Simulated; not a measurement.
## Relaxing an invented SrAl2O5 structure

These are results of DFT PBE, scalar-relativistic, plane waves, PAW, not measurements. Cutoff 420 eV, Gaussian smearing, Γ-centred meshes. Cell and atoms relax first on a coarse mesh, the cell is then made exact in the group found at 0.06 to 0.08 Å, and last on a converged mesh; the steps can't lower the symmetry of their start. No spin polarisation.

The guess for SrAl2O5 was made by a generator: species swapped into a database cell of V2OF5 (P1, No. 1), with Al on the V sites, Sr on the O sites and O on the F sites. Lengths were set from tabulated atomic sizes, so they are only a guess.

```xyz
8
Lattice="5.2770 0.0000 0.0000 -2.5759 4.6458 0.0000 -2.5958 -1.5517 4.5972" Properties=species:S:1:pos:R:3 pbc="T T T"
Sr    1.5185   -0.3981    3.5750
Al    2.7749    1.5451    0.0398
Al    0.0510    3.1419    2.4540
O     1.1423    1.8805    1.2480
O    -3.6377    3.3633    3.6224
O     3.2143    0.0202    1.3210
O    -1.5208    2.8444    1.2342
O    -0.5098    1.5443    3.5372
```

Formation energies are uncorrected and refer to the elements' standard structures at the same level (O₂ as a molecule).

Question: Which structure results?

Answer: The symmetry goes from P1 (No. 1) to Imm2 (No. 44). The volume per atom shrinks by 9.2 %, from 14.1 to 12.8 Å³. The shortest distance goes from 1.75 Å (Sr–Al) to 1.79 Å (Al–O). The end is written in a standard setting, so origin, axes and order of atoms can differ from the start's. Conventional cell: a = 4.441 Å, b = 9.293 Å, c = 4.958 Å. Sr is surrounded by 4 O at 2.54 Å, 2 O at 2.71 Å, 2 Al at 2.99 Å and 4 O at 3.21 Å; Al has 5 O at 1.79–1.87 Å and 1 Sr at 2.99 Å; around O on a site of symmetry mm2 lie 2 Al at 1.79 Å and 2 Sr at 2.71 Å; around O on a site of symmetry 1 lie 2 Al at 1.84–1.87 Å, 2 O at 2.21–2.23 Å, 1 Sr at 2.54 Å, 2 O at 2.64 Å, 2 O at 3.01–3.02 Å and 1 Sr at 3.21 Å.

Space group Imm2 (No. 44). a = 4.441 Å, b = 9.293 Å, c = 4.958 Å, α = 90.00°, β = 90.00°, γ = 90.00°
```csv
atom,site,symmetry,x,y,z
Sr,2a,mm2,0.0000,0.0000,0.8636
Al,4d,m..,0.0000,0.3202,0.9200
O,2b,mm2,0.5000,0.0000,0.5487
O,8e,1,0.7515,0.2019,0.1275
```

Question: How does it come out in energy, and is it a metal?

Answer:

- Formation energy: −2.32 eV/atom
- Gap on the 8×8×8 mesh of the 8-atom cell: 0 eV (a metal)

The last run used Gaussian smearing of 0.10 eV. The cell is a metal run without spin, though a test with spin on the coarse mesh kept 0.9 μB a cell, so a magnetic state probably lies lower. Symmetry constrained the relaxation, so the result can be a saddle point. Another cell of the same search, in Pmmn, lies 215 meV/atom lower, so this cell isn't the stable form at this level.

Wall time of the runs, where recorded: PBE single point (2 runs, 8 atoms), 15 to 18 s each; PBE cell relaxation (3 runs, 8 to 16 atoms), 45 s to 3.5 min each. They ran on one thread of Intel Xeon 6975P-C (Granite Rapids). Launch command: `dft run input.yaml --threads 1 --pin off --max-ram 2560MiB --backend cpu --events-out ev --progress --plain --runs-dir out`. Each time covers all that its run computed. The hosts were shared with other jobs. The program was a development build.
